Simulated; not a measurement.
LiF: changes ranked by their effect on the pressure

```xyz
2
Lattice="0.0000 2.0341 2.0341 2.0341 0.0000 2.0341 2.0341 2.0341 0.0000" Properties=species:S:1:pos:R:3 pbc="T T T"
Li    0.0000    0.0000    0.0000
F     2.0341    2.0341    2.0341
```

Atoms are numbered in the order listed.

Conventional cell: a = 4.068 Å, b = 4.068 Å, c = 4.068 Å, α = 90.00°, β = 90.00°, γ = 90.00°. Li (atom 1) is surrounded by 6 F at 2.03 Å. F (atom 2) has 6 Li at 2.03 Å as nearest neighbours.

The structure comes from a relaxation in the same program, started in the rocksalt type, and has space group Fm-3m. Whether it is a known phase or the ground state wasn't checked.

These are results of DFT, PBE, all-electron LAPW, scalar-relativistic, not measurements.

Numerical set-up: a Γ-centred 14×14×14 k mesh, Fermi–Dirac smearing of 0.03 eV, basis error target 0.5 meV/atom, no spin polarisation.

In this reference run the pressure is -0.1 GPa (positive in compression). Each change below is made alone, on the same k mesh, with fractional coordinates held unless an atom is moved; x, y and z are the Cartesian axes.

(1) One change shifts the pressure by +1.8 GPa. Which?
A. functional lda
B. functional pbesol
C. volume scaled by 0.975
D. volume scaled by 1.025
E. functional r2scan
F. no relativity

Results:

(1) C. The others give: no relativity, 0.0 GPa; volume scaled by 1.025, -1.6 GPa; functional r2scan, -3.9 GPa; functional pbesol, -3.0 GPa; functional lda, -7.9 GPa.

Cost: 7 timed runs behind this (inputs of 2 atoms) needed 7.2 to 10 s of wall time each (median 8.4 s), on one thread (processor not recorded). Launch command of the longest: `dft run input.yaml --threads 1 --pin off --max-ram 2048MiB --backend cpu --events-out ev --progress --plain --runs-dir out`. The program was a development build.
